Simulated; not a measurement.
Input

```yaml
crystal:
  lattice:
    - [14.0, 0.0, 0.0]
    - [0.0, 14.4, 0.0]
    - [0.0, 0.0, 14.8]
  atoms:
    - { symbol: Pt, position: [0.5, 0.5, 0.5], spin: 0.01 }
  symmetry: { detect: false, time_reversal: true }
hamiltonian:
  xc: blyp
  pseudopotentials:
    kind: paw
    paw:
      Pt: "pseudopotentials/Pt.paw"
basis:
  ecutwfc: 420
  fft_grid_basis: typed
kpoints:
  mp_grid: { grid: [1, 1, 1], shift: [0, 0, 0] }
magnetization:
  spin_polarized: true
scf:
  occupations: { method: fermi_dirac, width: 0.01 }
```

Terminal output

```
Engine: dft, aarch64-unknown-linux-gnu
Pseudopotentials: kind: paw
Pseudopotential: Pt, paw, valence charge 18, recommended cutoff 420 eV (normal) 
Functional definition: BLYP
  parameter beta = 0.0042
  parameter a = 0.04918
  parameter b = 0.132
  parameter c = 0.2533
  parameter d = 0.349
  exchange = b88_x(beta = beta)
  correlation = lyp_c(a = a, b = b, c = c, d = d)
Crystal: 1 atoms, lattice volume = 2983.680 Å³
Basis set: ecut = 420 eV, 58327 PW (Γ), exchange–correlation on 192×200×200 points (8 copies of the dense FFT grid, shifted against one another)
Bands: 14, of which v1, the nominal top of the filled ones, is band 9 counted from 1 (8 counted from 0)
Symmetry: 1 space group operations
k-points: 1
Non-local potential: Pt, projectors of the file, l = 0: 3, l = 1: 2, l = 2: 2, l = 3: 1
PAW form: soft (Blöchl's): semilocal exchange-correlation on the pseudo side does not see the compensation charge
PAW frozen core: Pt, regenerated for the run's functional, and the local potential with it (the file was generated under x = pbe(κ = 0.804, μ = 0.2195149727645171), c = pbe(β = 0.06672455060314922))
PAW one-centre angular grid: Pt, 590 points (default); XC on 64 Gauss nodes
Initial density: superposition of atomic densities (neutral atoms: chi_scale 0, normalization atom)
Starting moments: Σ|m| = 0.01 μB on 1 of 1 site
Initial wavefunctions: pseudopotential atomic-orbital guess
Functional: x = b88, c = lyp
iter 1 solved again at ethr=2.84e-6 eV; its pass at ethr=3.10e-3 eV (dr2=5.11e-4 eV) is discarded
SCF iter   1: F=—  HF=-12544.302982 eV  |F-HF|=—  |Δ(HF+E_count)|=         —  Δρ=3.19e-3 (↑3.05e-3 ↓3.19e-3)  dr2=1.35e-3  dr2_m=2.67e-1  M=0.979 μB ∫|m|=0.979 μB  β_m=0.30  ethr=2.84e-6  ⟨swp⟩=3.0  Hψ=254  notcnv=0
Mixer restart at iter 1: flushing history
eigensolver tolerance schedule calibrated: the retry pair's looser diagonalisation under-reported the residual by θ = 0.62 (0.20/decade); ethr = c·dr2/N_el runs at the constant in force after the calibration composes with the one it found (an armed cap, an earlier calibration), c = 2.4e-2
SCF iter   2: F=—  HF=-12544.295719 eV  |F-HF|=—  |Δ(HF+E_count)|=   7.26e-3  Δρ=3.23e-3 (↑3.19e-3 ↓3.23e-3)  dr2=1.52e-4  dr2_m=2.82e-1  M=1.821 μB ∫|m|=1.822 μB  β_m=0.65  ethr=1.79e-6  ⟨swp⟩=2.5  Hψ=60  notcnv=0
...
SCF iter  30: F=-12544.538850 eV  HF=-12544.538847 eV  |F-HF|=2.68e-6  |Δ(HF+E_count)|=   8.38e-7  Δρ=1.67e-5 (↑1.99e-6 ↓1.67e-5)  dr2=2.21e-6  dr2_m=2.29e-6  M=2.000 μB ∫|m|=2.004 μB  ethr=1.46e-8  ⟨swp⟩=1.0  Hψ=82  notcnv=0
Mixer restart at iter 30: flushing history
iteration 30: the SCF's residuals had fallen too slowly under its mixing. It goes on by minimising its free energy, and can end on another state than longer mixing would; under `scf.algorithm: density_mixing` no SCF does so, but by `scf.convergence.dm_fallback`
SCF iter  31: F=—  HF=-12544.538857 eV  |F-HF|=—  |Δ(HF+E_count)|=   9.54e-6  Δρ=8.25e-6 (↑6.80e-6 ↓8.25e-6)  dr2=1.44e-6  dr2_m=9.14e-7  M=2.000 μB ∫|m|=2.004 μB  ethr=2.93e-9  ⟨swp⟩=4.0  Hψ=201  notcnv=0
SCF iter  32: F=—  HF=-12544.538861 eV  |F-HF|=—  |Δ(HF+E_count)|=   4.02e-6  Δρ=3.50e-6 (↑1.74e-6 ↓3.50e-6)  dr2=3.47e-7  dr2_m=8.06e-8  M=2.000 μB ∫|m|=2.004 μB  ethr=1.91e-9  ⟨swp⟩=2.5  Hψ=123  notcnv=0
SCF iter  33: F=-12544.538861 eV  HF=-12544.538861 eV  |F-HF|=9.05e-9  |Δ(HF+E_count)|=   3.84e-8  Δρ=6.21e-7 (↑3.69e-7 ↓6.21e-7)  dr2=1.45e-8  dr2_m=2.41e-9  M=2.000 μB ∫|m|=2.004 μB  ethr=1.33e-10  ⟨swp⟩=1.0  Hψ=81  notcnv=0
iter 34 did not close the SCF: its close was put off for the exchange–correlation potential of the local minority spin (scf_convergence_deferred on its scf_iter line)
SCF iter  34: F=-12544.538861 eV  HF=-12544.538861 eV  |F-HF|=9.02e-9  |Δ(HF+E_count)|=  1.64e-11  Δρ=6.20e-7 (↑3.67e-7 ↓6.20e-7)  dr2=1.45e-8  dr2_m=2.41e-9  M=2.000 μB ∫|m|=2.004 μB  ethr=1.93e-11  ⟨swp⟩=1.0  Hψ=94  notcnv=0
SCF iter  35: F=-12544.538861 eV  HF=-12544.538861 eV  |F-HF|=9.18e-9  |Δ(HF+E_count)|=   5.40e-9  Δρ=3.23e-7 (↑3.19e-7 ↓3.23e-7)  dr2=1.10e-8  dr2_m=6.58e-10  M=2.000 μB ∫|m|=2.004 μB  ethr=1.92e-11  ⟨swp⟩=1.0  Hψ=88  notcnv=0
SCF 1 converged in 35 iterations: F = -12544.538861 eV  dr2 = 1.10e-8
iteration 35: the least curvature of the free energy that was read at this close is 0.002 (0.101 in the run's own bands): near zero (its residual is 0.001), and the free energy falls along no way that was tried (none was if the reading's last walks met no value under 0.05)
at 13 of the mixer's solves, the last at iteration 25, it left a direction of its history that read negative out of its fit and stepped the other way along it
smearing (spin ↓): bands 7 to 8 share 1.000 electrons (bands counted from 0; each is filled to between 0.4999 and 0.5001 of a full level; at each k-point the levels lie within 1.1e-5 eV, against a smearing width of 0.0100 eV). The entropy term TS of this state is 0.0139 eV
SCF converged after 35 iterations
Stability not told: the lowest value that the SCF's own minimisation read on its close, 5.9e-2 (residual 1.4e-3), is positive but too near zero to vouch for directions that it does not look along, and a probe of this close did not settle it: no lower mode is shown, and none is ruled out
Magnetization: 2.0000 μB (10.0000 up, 8.0000 down)
Absolute magnetization: 2.0023 μB (∫|ρ↑−ρ↓|, with the PAW one-centre terms)
Spin contamination: 0.0004 ħ² per cell (⟨S²⟩ above its minimum at these occupations)
Per-site moments (μB) at R_I (Å): [(1.999990537168534, 5.775)]
Free energy (F): -12544.538861 eV
Harris-Foulkes:  -12544.538861 eV  (|F-HF|=9.18e-9)
Internal energy: -12544.524998 eV  (E = F + TS)
E sigma→0 (E₀):  -12544.531929 eV
Entropy (-TS):   -0.013863 eV (-13.863 meV/atom)
Fermi energy:    -5.251356 eV
--- Per-component energies (eV) ---
  E_band       = -595.398856
  E_kinetic    = 636.918341
  E_local      = -5516.610805  (includes V_loc(G=0)·N_el)
  E_nonlocal   = 202.802912
  E_hartree    = 2330.884978
  E_xc         = -253.781026
  E_vxc        = -291.147971  (∫ρ·V_xc dr)
  E_paw        = -9485.490525  (= ΣΔE_a)
  E_vpaw       = -289.139407  (= ΣTr[D̂ρ^β])
  E_aug_tail   = 0.000183  (compensation charges beyond the density's cutoff)
  E_ewald      = -459.388518
  E_core_change = 0.139463  (= ΣΔE_core)
  E_smearing   = -0.013863  (= −TS)
  E_closure    = -0.000000  (closes the sum)
  Σ components = -12544.538861   (vs F -12544.538861, Δ=0.00e0)
--- Band table (eV) ---
  k-point 0 ↑: bands = ["-101.6582", "-55.9354", "-55.9353", "-55.9351", "-6.4245", "-6.4242", "-6.0648", "-6.0648", "-6.0647", "-5.8171", "-0.8419", "-0.8408", "-0.8393", "0.0190"]
  k-point 0 ↓: bands = ["-101.1995", "-55.3565", "-55.3565", "-55.3564", "-5.5183", "-5.5182", "-5.5181", "-5.2514", "-5.2514", "-5.0582", "-0.4876", "-0.4853", "-0.4827", "0.0647"]
```

Command:

```sh
dft run input.yaml --threads 4 --pin off --max-ram 8192MiB --backend cpu --events-out ev --progress --plain --runs-dir out
```

On 4 threads of Arm Neoverse V1 (shared host) this took about 110 s of wall time and 430 s of CPU time, with 1.7 GiB at the peak.
